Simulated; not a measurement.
# SrHgGeSe4: ⁷³Ge NMR of the central transition

Cell: a measured structure from the Crystallography Open Database (COD) whose atoms were relaxed with PBE, the cell held.

Space group Ama2 (No. 40); a = 10.8375, b = 10.7456, c = 6.6377 Å.

| site | Wyckoff | site symmetry | x | y | z |
| --- | --- | --- | --- | --- | --- |
| Sr | 4a | ..2 | 0.0000 | 0.0000 | 0.2561 |
| Ge | 4b | m.. | 0.2500 | 0.2186 | 0.7382 |
| Hg | 4b | m.. | 0.2500 | 0.8364 | 0.6918 |
| Se7 | 8c | 1 | 0.0731 | 0.7295 | 0.4533 |
| Se11 | 4b | m.. | 0.2500 | 0.4144 | 0.5586 |
| Se13 | 4b | m.. | 0.2500 | 0.0662 | 0.4839 |

One atom of each set is listed; the run and its k-mesh use a cell of 14 atoms with edges of 10.84, 6.32, 6.32 Å.

Level of theory: DFT, r2SCAN, plane waves and PAW, scalar-relativistic, 500 eV cutoff, Γ-centred 3×5×5 k-points, Fermi–Dirac smearing 0.02 eV.

⁷³Ge has I = 9/2 and Q = -196.0 mb (Pyykkö 2018); at 35.2 T its Larmor frequency is ν₀ = 52.4 MHz. Only the quadrupole interaction is simulated: positions count from each site's isotropic chemical shift, and shift anisotropy, dipolar and J coupling are left out.

Simulated pattern of one Ge site (static powder, Gaussian broadening 2 kHz):

```csv
offset (kHz),height
-30.22,0
-29.02,1
-27.82,8
-26.63,19
-25.43,23
-24.23,24
-23.04,25
-21.84,26
-20.64,26
-19.45,27
-18.25,28
-17.05,29
-15.86,30
-14.66,32
-13.46,33
-12.27,34
-11.07,36
-9.87,38
-8.67,40
-7.48,43
-6.28,47
-5.08,51
-3.89,57
-2.69,65
-1.49,82
-0.30,100
0.90,94
2.10,74
3.29,53
4.49,34
5.69,28
6.88,26
8.08,24
9.28,23
10.48,22
11.67,21
12.87,17
14.07,7
15.26,1
16.46,0
```

(1) Which |C_Q| and η does the pattern imply?

Results:

(1) The pattern spans 41.3 kHz before broadening and its centre of gravity is at -5.50 kHz, which fixes P_Q; the places of the horns and steps fix η. That gives P_Q = 14.4 MHz, |C_Q| = 12.5 MHz and η = 0.98. The sign of C_Q can't be read from the pattern.

The largest force is 0.4 eV/Å, so the atoms aren't at the calculated equilibrium and relaxing them would move these values.

The run behind this (14 atoms in its input) needed 6.6 min on one thread of Intel Xeon at 2.5 GHz (Skylake/Cascade Lake), with a peak memory of 1.8 GiB. Command: `dft run input.yaml --threads 1 --pin off --max-ram 3072MiB --backend cpu --events-out ev --progress --plain --runs-dir out`. The host was shared with other jobs. The program was a development build.
